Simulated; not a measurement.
**Run, NaSiSbO5**

Input file of the program:

```yaml
crystal:
  lattice:
    - [3.349819, 4.428868, 0.0]
    - [3.349819, -4.428868, 0.0]
    - [2.999698, 0.0, -6.539855]
  atoms:
    - { symbol: Si, position: [0.3138, 0.6862, 0.75] }
    - { symbol: Si, position: [0.6862, 0.3138, 0.25] }
    - { symbol: O, position: [0.6297, 0.7581, 0.5891] }
    - { symbol: O, position: [0.2419, 0.3703, 0.9109] }
    - { symbol: O, position: [0.3703, 0.2419, 0.4109] }
    - { symbol: O, position: [0.7581, 0.6297, 0.0891] }
    - { symbol: Na, position: [0.3337, 0.6663, 0.25] }
    - { symbol: Na, position: [0.6663, 0.3337, 0.75] }
    - { symbol: Sb, position: [0.0, 0.0, 0.0] }
    - { symbol: Sb, position: [0.0, 0.0, 0.5] }
    - { symbol: O, position: [0.3107, 0.9075, 0.8845] }
    - { symbol: O, position: [0.0925, 0.6893, 0.6155] }
    - { symbol: O, position: [0.6893, 0.0925, 0.1155] }
    - { symbol: O, position: [0.9075, 0.3107, 0.3845] }
    - { symbol: O, position: [0.0772, 0.9228, 0.25] }
    - { symbol: O, position: [0.9228, 0.0772, 0.75] }
  symmetry: { tolerance: 0.0003 }
kpoints:
  mp_grid: { grid: [5, 5, 4], shift: [0, 0, 0] }
magnetization:
  spin_polarized: false
scf:
  occupations: { method: fermi_dirac, width: 0.0486 }
  lower_state_search: "off"
  max_iter: 200
hamiltonian:
  pseudopotentials: { kind: paw }
  xc: r2scan
basis:
  ecutwfc: 500
  fft_grid_basis: typed
output:
  forces: true
  stress: true
  eigenvalues: true
  bader: true
  populations: true
  elf: true
  write_potential: true
  volumetric_format: npy
  dos:
    e_range: [-12, 8]
    de: 0.05
    projected: { site_lists: { Na: [Na], O: [O], Sb: [Sb], Si: [Si] } }
checkpoint:
  read: saved_state
```

The run starts from an earlier solution of this cell. 

Parts of the output:

```
SCF iter   1: F=-22948.4856 eV  Δρ=8.30e-4  dr2=2.32e-4  dr2_τ=9.99e-4
SCF iter   2: F=-22948.4857 eV  Δρ=4.30e-4  dr2=6.99e-5  dr2_τ=1.66e-4
SCF iter   3: F=-22948.4857 eV  Δρ=8.79e-5  dr2=1.11e-5  dr2_τ=2.71e-6
SCF iter   4: F=-22948.4857 eV  Δρ=2.85e-5  dr2=7.17e-7  dr2_τ=4.76e-7
SCF iter   5: F=-22948.4857 eV  Δρ=1.16e-5  dr2=1.43e-7  dr2_τ=6.51e-8
SCF iter   6: F=-22948.4857 eV  Δρ=3.16e-6  dr2=1.08e-8  dr2_τ=4.51e-9
Free energy (F): -22948.4857 eV
Harris-Foulkes:  -22948.4857 eV  (|F-HF|=8.31e-9)
Internal energy: -22948.4857 eV  (E = F + TS)
E sigma→0 (E₀):  -22948.4857 eV
Fermi energy:    7.1290 eV
--- Per-component energies (eV) ---
  E_band       = -961.1381
  E_kinetic    = 2519.9576
  E_local      = -9974.0640  (includes V_loc(G=0)·N_el)
  E_nonlocal   = 1497.0740
  E_hartree    = 3956.1684
  E_xc         = -1166.0522
  E_vxc        = -1475.6570  (∫ρ·V_xc dr)
  E_paw        = -12404.9208  (= ΣΔE_a)
  E_vpaw       = -1537.5505  (= ΣTr[D̂ρ^β])
  E_aug_tail   = 0.0103  (compensation charges beyond the density's cutoff)
  E_vtau       = 96.7519  (kinetic-family band-sum trace: ∫τ·v_τ [+ j·A + Jᵃ·Aᵃ] dr)
  E_ewald      = -7377.1463
  E_core_change = 0.4873  (= ΣΔE_core)
  E_smearing   =  0.0000  (= −TS)
--- Forces (eV/Å), atoms counted from 1 ---
  atom   1  Si     0.0000     0.2244     0.0000
  atom   2  Si     0.0000    -0.2244     0.0000
  atom   3  O     -1.8344    -1.8276    -1.5161
  atom   4  O      1.8344    -1.8276     1.5161
  atom   5  O      1.8344     1.8276     1.5161
  atom   6  O     -1.8344     1.8276    -1.5161
  atom   7  Na     0.0000    -0.0293     0.0000
  atom   8  Na     0.0000     0.0293     0.0000
  atom   9  Sb     0.0000     0.0000     0.0000
  atom  10  Sb     0.0000     0.0000     0.0000
  atom  11  O     -1.9442     1.9690     1.6201
  atom  12  O      1.9442     1.9690    -1.6201
  atom  13  O      1.9442    -1.9690    -1.6201
  atom  14  O     -1.9442    -1.9690     1.6201
  atom  15  O      0.0000     0.1443     0.0000
  atom  16  O      0.0000    -0.1443     0.0000
--- Stress (GPa, compression-positive) ---
       -6.2127       0.0000       1.0708
        0.0000      -9.4373       0.0000
        1.0708       0.0000      -7.6484
  P = ⅓ Tr σ = -7.7661 GPa (-77.661 kbar)
--- Löwdin populations: 16 sites ---
  site symbol       q [e]
     0     Si      2.3294
     1     Si      2.3294
     2      O      6.8879
     3      O      6.8879
     4      O      6.8879
     5      O      6.8879
     6     Na      8.2099
     7     Na      8.2099
     8     Sb     12.5415
     9     Sb     12.5415
    10      O      6.8732
    11      O      6.8732
    12      O      6.8732
    13      O      6.8732
    14      O      6.9445
    15      O      6.9445
  spilling = 0.0078 (of n_electrons = 116.0000)
--- Bader charges: 16 sites ---
  site symbol  charge [e]  shift [e]
     0     Si      3.2362     0.0103
     1     Si      3.2362     0.0103
     2      O     -1.5204     0.0003
     3      O     -1.5204     0.0003
     4      O     -1.5204     0.0003
     5      O     -1.5204     0.0003
     6     Na      0.8965     0.0005
     7     Na      0.8965     0.0005
     8     Sb      3.2206     0.0200
     9     Sb      3.2206     0.0200
    10      O     -1.5007     0.0005
    11      O     -1.5007     0.0005
    12      O     -1.5007     0.0005
    13      O     -1.5007     0.0005
    14      O     -1.3110     0.0075
    15      O     -1.3110     0.0075
```

Origin: a known structure type with other elements, at an estimated volume, so it need not be a known compound. Caveats: atoms or cell far from equilibrium.

Time and hardware: the run behind this (16 atoms in its input) took 3.8 min on one thread (processor not recorded). The program was a development build.
